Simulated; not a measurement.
**SiGe₃O₈ (tetragonal HfO2 sites, Pmm2): the band gap by level of theory**

All numbers come from a plane-wave code. The cell comes from a prototype generator: it can be a known phase or a hypothetical one. No magnetic order is allowed.

Structure: SiGe₃O₈ on the sites of tetragonal HfO2 (relaxed group Pmm2) (no longer in that coordination), at its r2SCAN minimum. It is orthorhombic, Pmm2 (No. 25); a = 3.468 Å, b = 5.740 Å, c = 6.194 Å in the conventional setting, 10.27 Å³ an atom. Around Si lie 6 O at 1.68–2.02 Å; around Ge lie 6 O at 1.75–2.20 Å; around O lie 1 Si at 1.68 Å and 1 Ge at 1.74 Å; around O lie 2 Ge at 1.75 Å; around O lie 2 Si at 1.80 Å and 2 Ge at 2.20 Å; around O lie 2 Ge at 1.86 Å and 1 Si at 2.02 Å; around Ge lie 4 O at 1.74–1.89 Å; around O lie 2 Ge at 1.76 Å (further sites aren't listed).

Relaxed lattice by functional, symmetry kept:
```json
{"functional": "PBE", "k mesh": "8×4×6", "a (Å)": "3.582", "b (Å)": "5.733", "c (Å)": "6.852", "volume (Å³/atom)": "11.73"}
{"functional": "r2SCAN", "k mesh": "6×4×4", "a (Å)": "3.468", "b (Å)": "5.740", "c (Å)": "6.194", "volume (Å³/atom)": "10.27"}
{"functional": "PBEsol", "k mesh": "6×4×4", "a (Å)": "3.556", "b (Å)": "5.687", "c (Å)": "6.324", "volume (Å³/atom)": "10.66"}
```

On this one geometry the levels give:

| level | k mesh | gap (eV) | kind | edges | least direct gap (eV) |
| --- | --- | --- | --- | --- | --- |
| PBE | 8×4×4 | 3.03 | indirect | Z–U (0.60) → Γ | 3.24 |
| PBE+SOC | 8×4×4 | 3.02 | indirect | Z–U (0.64) → Γ | 3.23 |
| r2SCAN | 8×4×4 | 3.66 | indirect | Z–U (0.64) → Γ | 3.87 |

PBE: smearing of 0.02 eV; the others have fixed occupations.
Wave cutoffs: 420 eV, 500 eV (r2SCAN).
Points off the special ones are mesh points or PBE's searched band edges, reused at the other levels. Run but not listed, since they were read on a mesh alone, on too coarse a mesh, or into states of the vacuum: HSE06, PBE0.

r2SCAN gives an indirect gap of 3.66 eV, from Z–U (0.64 of the way from Z) to Γ; the least direct gap is 3.87 eV at Γ. Spin-orbit coupling changes the PBE gap by -0.002 eV, to 3.02 eV.

For gaps to 0.1 eV, spin-orbit coupling (up to 0.01 eV here) can be left out. All these functionals give a gap of the same kind, indirect.

r2SCAN (ground state on 6×4×4): The electronic dielectric tensor ε∞ is 3.58, 3.80 and 3.14 along x, y and z. Born charges, averaged over directions: Si +3.75, Ge +3.72, O -2.10 to -1.58 e. The program notes that the ground state's band table doesn't vouch for all the bands that the response reads.

On the PBEsol cell (a = 3.556 Å, b = 5.687 Å, c = 6.324 Å), with PBEsol: One optical level at Γ is imaginary (12i cm⁻¹, printed negative). By the program's warning the force constants, and with them frequencies and ε⁰, aren't converged on this mesh, so whether the cell is unstable needs a finer one. The clamped-ion dielectric constant comes out as 3.83, 4.08 and 3.19 along x, y and z. Born charges, averaged over directions: Si +3.65, Ge +3.64 to +3.66, O -2.09 to -1.53 e. The program notes that the ground state's band table doesn't vouch for all the bands that the response reads.

Only the levels marked +SOC include spin-orbit coupling.

Time and hardware: 8 timed runs behind this needed 14 s to 2.3 min of wall time each (median 55 s), on one NVIDIA H100 GPU, with 2 threads of AMD EPYC 7R13 (Zen 3). Among them: r2SCAN single point (12 atoms), 14 s; PBE band structure (12 atoms), 18 s; PBEsol relaxation (12 atoms), 53 s; PBEsol phonon run, 58 s; r2SCAN relaxation (12 atoms), 62 s; PBE relaxation (12 atoms), 2.3 min. The times give a sense of scale, and aren't a controlled comparison. The hosts were shared, and the program was a development build.
